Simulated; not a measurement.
All numbers below come from DFT PBE, scalar-relativistic, plane waves, PAW. All cells share a 420 eV cutoff and Γ-centred k meshes spaced at most about 0.3 Å⁻¹ (about 0.25 or finer for metals, 2π included). No spin polarisation.

All energies are static (0 K, no zero-point motion).

Question: Order these relaxed structures of Ru₂Pt by energy, lowest first, with the energy over the lowest of them.
A. Space group I4/mmm (No. 139), tetragonal, a = 3.277 Å, c = 8.310 Å. Ru has 4 Ru at 2.59 Å, 5 Pt at 2.66–2.76 Å, 1 Ru at 2.99 Å and 4 Ru at 3.28 Å; Pt is surrounded by 10 Ru at 2.66–2.76 Å and 4 Pt at 3.28 Å.
B. Space group I4/mmm (No. 139), tetragonal, a = 4.365 Å, c = 5.449 Å. Ru is surrounded by 4 Pt at 2.57 Å, 2 Ru at 2.72 Å and 4 Ru at 3.09 Å; Pt is surrounded by 8 Ru at 2.57 Å.
C. Space group Cmcm (No. 63), orthorhombic, a = 2.748 Å, b = 14.283 Å, c = 4.394 Å. Around Ru on its first site lie 6 Ru at 2.68–2.76 Å and 6 Pt at 2.70–2.79 Å; Ru on its second site is surrounded by 8 Ru at 2.68–2.75 Å and 4 Pt at 2.69–2.79 Å; Pt is surrounded by 10 Ru at 2.69–2.79 Å and 2 Pt at 2.75 Å.

Answer: C (0 meV/atom), A (300 meV/atom), B (820 meV/atom). Forms: C Cmcm; A MoSi2 (C11b) type, I4/mmm; B I4/mmm. Counting all near atoms (those within 1.25 times the shortest distance at each site; a plus sign parts nearer from farther groups): C has Ru 12, Pt 12; A has Ru 10, Pt 10+4; B has Ru 6+4, Pt 8. All come from invented guesses. The lowest form computed isn't among them: it has Ru and Pt ordered on fcc sites, space group I4/mmm (No. 139), 14.4 Å³/atom and lies 41 meV/atom below the best shown. Even the lowest of the cells shown lies +0.03 eV/atom against the elements.

Spin–orbit coupling, which can matter for Pt, is left out. Cells relaxed within their symmetry can be saddle points. Some structure types and database cells were kept out of the candidates from the start, so a known form may be missing.
